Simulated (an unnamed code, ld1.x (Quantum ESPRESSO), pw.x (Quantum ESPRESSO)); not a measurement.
Equation-of-state test of one TM potential (Cd)

```json
{
  "Element": "Cd",
  "Generator": "ld1.x (Quantum ESPRESSO) 7.5",
  "Type": "norm-conserving Troullier–Martins (Kleinman–Bylander form)",
  "Functional": "PBEsol",
  "Relativity": "scalar-relativistic",
  "Frozen core": "[Kr]",
  "Valence charge": "12",
  "Reference configuration": "4d10 5s1.75 5p0.25",
  "Partial waves": "5p (bound): rc 3.20 bohr; 4d (bound): rc 1.80 bohr; 5s (bound): rc 2.25 bohr",
  "Local potential": "the s channel",
  "Core correction": "none"
}
```

Atomic tests: cutoffs needed: 70 Ry and 100 Ry (the cutoffs (Ry, on a coarse ladder) from which the occupation-weighted sum of valence levels, in a spherical-Bessel basis at the reference potential, stays within 10 and 1 mRy of its value at 400 Ry); ghost test: no extra level below or beside the all-electron valence levels (p, d, s, f tested) (spherical-Bessel basis up to 400 Ry, 20 bohr box); largest excitation error: -672 meV (all-electron minus pseudo) for 4d8 5s0 5p0, out of 7 test configurations.

Crystal test: fcc Cd in pw.x 7.5, no spin, 13³ k-points, Fermi–Dirac smearing 0.01 Ry, cutoffs 120/480 Ry. The reference is all-electron LAPW (unnamed code) with the same functional, mesh and smearing; V0 and B0 come from Birch–Murnaghan fits to the pressures at five volumes. Errors are pseudo minus all-electron; Δ is the rms difference of the E(V) curves that follow from these fits, minima aligned, over ±6 % about the mean V0. Mesh and smearing are coarse, so the numbers serve the comparison and aren't converged zero-temperature values; the lattice is a test structure that the element need not adopt.

```
V (Å³/atom)  P all-electron (GPa)  P pseudo (GPa)
     19.965                  3.22            5.57
     20.491                  1.39            3.46
     21.016                 -0.16            1.68
     21.541                 -1.47            0.16
     22.067                 -2.56           -1.11
```

All-electron: a0 = 4.377 Å (V0 = 20.96 Å³/atom), B0 = 57.7 GPa.

Pseudopotential: mean pressure error (GPa): +1.87; a0 (Å): 4.421; a0 error (%): +1.02; B0 error (%): -3.1; Δ (meV/atom): 8.1. The largest radius (3.20 bohr) exceeds half the bond length (2.93 bohr), so the spheres overlap, which is one possible source of error among others. This is a poor potential for the solid.

At the middle volume, how do free energy and pressure move when the wave cutoff is lowered (ecutrho kept at four times it)?

| cutoff (Ry) | shift of F (meV/atom) | shift of P (GPa) |
| --- | --- | --- |
| 54 | +874.8 | -50.73 |
| 72 | +23.9 | -0.34 |
| 96 | +11.9 | -0.25 |

The run at the middle volume (84 k-points, 8 iterations) took about 58 s on one core of a shared host (Neoverse-V1, 64 threads, 503 GiB, load 26).
